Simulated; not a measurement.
## Na2HgI4 in 8 trial structures

Na2HgI4 was placed in 8 structures, borrowed from other compounds or built from prototypes, and relaxed with PBEsol and then r2SCAN+rVV10, symmetry kept. Energies are static, from a final single point; gaps are the least over its mesh and special points. Simulated, non-magnetic, generated structures, which need not be known phases.

```csv
start,ends in,volume (Å³/atom),"energy, r2SCAN+rVV10 (meV/atom)","gap, r2SCAN+rVV10 (eV)",shaken (PBEsol)
Al2ZnS4 type (No. 82),I-4,41.58,27,2.62,returns (7 atoms)
Ti2NiS4 type (No. 12),C2/m,35.56,0,1.86,falls 19 meV
K2PdCl4 type (No. 123),P4/mmm,38.65,123,0.55,falls 142 meV
Li2WS4 type (No. 121),I-42m,38.20,1,2.70,returns (7 atoms)
K2MgH4 type (No. 139),I4/mmm,40.07,151,0.85,not tested
Cu2HgI4 type (No. 111),P-42m,40.08,22,2.00,falls 39 meV
Bi2PbSe4 type (No. 166),R-3m,36.29,161,0.10,falls 164 meV
Cu2HgI4 type (No. 121),I-42m,40.19,24,2.25,returns (7 atoms)
```
Energies count from the lowest cell; the last column tells what a randomly displaced small cell does when relaxed without symmetry, which tests only the distortions that fit it.

The two lowest cells, from Ti2NiS4 type (No. 12) and Li2WS4 type (No. 121), differ by 1 meV an atom, too little for a functional to decide. PBEsol's relaxations put the cell from Li2WS4 type (No. 121) lowest instead. With PBEsol some shaken cells land within 15 meV an atom of the lowest symmetric one. Other structures, not tried here, could lie lower.

The cells shaken are PBEsol's, whose volumes can differ from those tabled by ten per cent. The falls are PBEsol's, in meV an atom on the shaken cell's own mesh; a cell that falls isn't a minimum, and its place in the table may change once it distorts.

The cells in order of energy (the first three):
- Ti2NiS4 type (No. 12): C2/m, 35.56 Å³ an atom. Na is surrounded by 6 I at 3.12–3.27 Å; Hg is surrounded by 6 I at 2.73–3.31 Å; I is surrounded by 1 Hg at 2.73 Å and 3 Na at 3.17–3.27 Å; I is surrounded by 3 Na at 3.12–3.18 Å and 2 Hg at 3.31 Å.
- Li2WS4 type (No. 121): I-42m, 38.20 Å³ an atom. Around Na lie 4 I at 3.13 Å; around Hg lie 4 I at 2.83 Å; around I lie 1 Hg at 2.83 Å and 2 Na at 3.13 Å.
- Cu2HgI4 type (No. 111): P-42m, 40.08 Å³ an atom. Na has 4 I at 3.05 Å; Hg has 4 I at 2.85 Å; I has 1 Hg at 2.85 Å and 2 Na at 3.05 Å.

The lowest symmetric cell:
```xyz
7
Lattice="8.3719 -2.3504 -0.1865 8.3719 2.3504 -0.1865 -3.7266 0.0000 6.4085" Properties=species:S:1:pos:R:3 pbc="T T T"
Na    3.3612    0.0000    1.6306
Na    9.6561    0.0000    4.4050
Hg    0.0000    0.0000    0.0000
I     0.2738    0.0000    2.7165
I    12.7435    0.0000    3.3190
I     6.0566    0.0000    0.0495
I     6.9607    0.0000    5.9861
```

Spin-orbit coupling is left out; in compounds of Pb, Bi, Tl or Hg it can lower a gap by up to about 1 eV, split its edges or invert the bands.

Wall time of the runs with 7 atoms in the input: r2SCAN+rVV10 single point (8 runs), 36 to 74 s each; PBEsol relaxation (15 runs), 43 s to 11 min each; r2SCAN+rVV10 relaxation (8 runs), 66 s to 3.3 min each. They ran on 4 threads of Arm Neoverse V1. Launch command: `dft run input.yaml --threads 4 --pin off --max-ram 4608MiB --backend cpu --events-out ev --progress --plain --runs-dir out`. Each time covers all that its run computed. The hosts were shared, and the program was a development build.
